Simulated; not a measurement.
SrTe (wurtzite) under strain

SrTe built on the wurtzite prototype (it has left that coordination), relaxed with r2SCAN. It is hexagonal, P6_3/mmc (No. 194); a = 5.677 Å, c = 6.642 Å in the conventional setting, 46.35 Å³ an atom. Sr is surrounded by 5 Te at 3.28–3.32 Å; Te is surrounded by 5 Sr at 3.28–3.32 Å. The cell started from the wurtzite prototype, but the relaxation took it to the higher symmetry P6_3/mmc (No. 194), so the name no longer describes it.

The axes x, y and z are those of this cell:
```
CELL_PARAMETERS angstrom
5.67712 0.00000 0.00000
-2.83856 4.91653 0.00000
0.00000 0.00000 6.64182
ATOMIC_POSITIONS crystal
Sr 0.33333 0.66667 0.93750
Sr 0.66667 0.33333 0.43750
Te 0.33333 0.66667 0.43750
Te 0.66667 0.33333 0.93750
```

Unstrained: PBE gives an indirect gap of 2.154 eV, from Γ to K; the least direct gap is 2.284 eV at Γ. With r2SCAN the valence top lies at Γ and the conduction bottom at K, 2.539 eV higher; the smallest vertical gap, at Γ, is 2.731 eV. Meshes: PBE 6×6×4, r2SCAN 6×6×4. Strains are changes of length per length. After each strain the atoms were relaxed again with r2SCAN within the symmetry that the strain leaves, so tilts or polar shifts that break it weren't tested; points keep the names that they have in the unstrained zone. The calculation is spin-unpolarised, and the structure need not be a phase that has been made.

Changes of the least gap in eV (an overlap counts as a negative gap):

| strain | volume change (%) | space group | PBE | r2SCAN | energy rise, r2SCAN (meV/atom) |
| --- | --- | --- | --- | --- | --- |
| epitaxial -5.46 % in the xy plane, free normal strain +1.40 % | -9.4 | P6_3/mmc | -0.186 | -0.196 | 68.5 |

Epitaxial -5.46 % in the xy plane, free normal strain +1.40 %. r2SCAN: the gap goes from 2.539 to 2.343 eV (-0.196 eV). Stress change with r2SCAN, compression positive: xx +5.01, yy +5.01, zz -0.04 GPa.

No spin-orbit coupling is included; it can move band edges with weight on the heavy atoms by tenths of an eV.

Wall time of the runs with 4 atoms in the input: PBE single point (2 runs), 2.3 to 16 s each; r2SCAN single point (2 runs), 4.7 to 28 s each. They ran on 2 to 4 threads (processor not recorded). Launch command of the longest: `dft run input.yaml --threads 2 --pin off --max-ram 2211MiB --backend cpu --events-out ev --progress --plain --runs-dir out`. Each time covers all that its run computed. The program was a development build.
